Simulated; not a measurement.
Method: DFT PBE, scalar-relativistic, plane waves, PAW. Cutoff 420 eV, Γ-centred meshes of about 0.25 Å⁻¹ or finer for metals and 0.3 Å⁻¹ for insulators (2π included), Gaussian smearing. No spin polarisation.

These are static total energies at zero pressure.

Two forms of MoW₄ were relaxed alike.

A.

Space group I4/m (No. 87). a = 7.105 Å, b = 7.105 Å, c = 3.183 Å, α = 90.00°, β = 90.00°, γ = 90.00°
```csv
atom,site,symmetry,x,y,z
Mo,2a,4/m..,0.0000,0.0000,0.0000
W,8h,m..,0.0998,0.7002,0.5000
```

B.

Space group P4/nmm:1 (No. 129). a = 3.179 Å, b = 3.179 Å, c = 15.902 Å, α = 90.00°, β = 90.00°, γ = 90.00°
```csv
atom,site,symmetry,x,y,z
Mo,2c,4mm,0.0000,0.5000,0.9505
W,2c,4mm,0.5000,0.0000,0.2493
W,2c,4mm,0.0000,0.5000,0.3497
W,2c,4mm,0.5000,0.0000,0.8510
W,2c,4mm,0.0000,0.5000,0.5501
```

Problem. Which is lower in energy, and by how much?

Solution. They are level within the accuracy (1 meV/atom apart, with A the lower in these runs). A has Mo and W ordered on bcc sites, space group I4/m (No. 87), 16.1 Å³/atom and no gap on its mesh; B has Mo and W ordered on bcc sites, space group P4/nmm (No. 129), 16.1 Å³/atom and no gap. In A, Mo is surrounded by 8 W at 2.75 Å, 4 W at 3.18 Å and 2 Mo at 3.18 Å; around W lie 2 Mo at 2.75 Å, 6 W at 2.75 Å, 5 W at 3.18 Å and 1 Mo at 3.18 Å. In B, Mo has 4 Mo at 2.74 Å, 4 W at 2.75 Å, 2 W at 3.16–3.18 Å and 4 Mo at 3.18 Å; around W on its first site lie 8 W at 2.76 Å, 1 Mo at 3.18 Å and 5 W at 3.18–3.19 Å; W on its second site is surrounded by 8 W at 2.76 Å and 6 W at 3.18–3.19 Å; 2 more sites not described. Both come from trial cells of a structure search.

For metals, differences of a few meV/atom aren't resolved. Spin–orbit coupling, which can matter for W, is left out. Trial moments fell under 0.15 μB along the way in I4/m and P4/nmm; another start might hold them. With atoms moved at random, A came back. B had no clear such test and can be a saddle point.

Wall-clock times, where recorded: PBE single point (2 runs, 5 to 10 atoms), 25 to 34 s each on one thread; PBE cell relaxation (2 runs, 5 to 10 atoms), 1.8 to 4.1 min each on one thread; PBE phonon run, 4.1 min on 3 threads. They ran on AMD EPYC 7R43 (Zen 3). Launch command of the longest: `dft run input.yaml --threads 1 --pin off --max-ram 2560MiB --backend cpu --events-out ev --progress --plain --runs-dir out`. This isn't a like-for-like benchmark. The hosts were shared with other jobs. The program was a development build.
